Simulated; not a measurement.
Below is a relaxed structure of Zn3In4O. The cell was found from a structure generator's guess, not taken from experiment.

Level of theory: DFT PBE, scalar-relativistic, plane waves, PAW. Cutoff 420 eV, Γ-centred mesh, Gaussian smearing, no spin polarisation.

```
Zn In O
1.0
    -3.50232    3.50232    3.50232
     3.50232   -3.50232    3.50232
     3.50232    3.50232   -3.50232
Zn In O
3 4 1
Direct
  0.50000 0.00000 0.50000
  0.00000 0.50000 0.50000
  0.50000 0.50000 0.00000
  0.00000 0.00000 0.37181
  0.00000 0.37181 0.00000
  0.37181 0.00000 0.00000
  0.62819 0.62819 0.62819
  0.00000 0.00000 0.00000
```

Energies over the elements count from the elements' standard structures at the same level (O₂ as a molecule), with no fitted energy shifts.

**Question.** What space group does it have?

**Answer.** I-43m (No. 217). Conventional cell: a = 7.005 Å. Zn has 4 In at 2.87 Å, 4 In at 3.37 Å, 2 O at 3.50 Å and 4 Zn at 3.50 Å; around In lie 1 O at 2.26 Å, 3 Zn at 2.87 Å and 3 Zn at 3.37 Å; O has 4 In at 2.26 Å and 6 Zn at 3.50 Å.

**Question.** How far does it lie from the elements in energy?

**Answer.** −0.13 eV/atom.

**Question.** Is it a metal?

**Answer.** Yes, bands cross the Fermi level on the 6×6×6 mesh.

**Question.** From what recipe could a structure generator have reached it?

**Answer.** One such recipe: species swapped into a database cell of Na3SbSe4 (I-43m, No. 217). Other recipes can lead to the same cell.

The last run used a 6×6×6 mesh for its 8-atom cell and Gaussian smearing of 0.10 eV. A structure relaxed within its symmetry needn't be a true minimum. Another cell of the same search, in P3m1, lies 90 meV/atom lower, so this cell isn't the stable form at this level.

Wall time of the runs with 8 atoms in the input, where recorded: PBE single point (2 runs), 14 to 17 s each; PBE cell relaxation (3 runs), 18 s to 2 min each. They ran on one thread of Intel Xeon 6975P-C (Granite Rapids). Launch command: `dft run input.yaml --threads 1 --pin off --max-ram 2560MiB --backend cpu --events-out ev --progress --plain --runs-dir out`. This isn't a like-for-like benchmark. The hosts were shared with other jobs. The program was a development build.
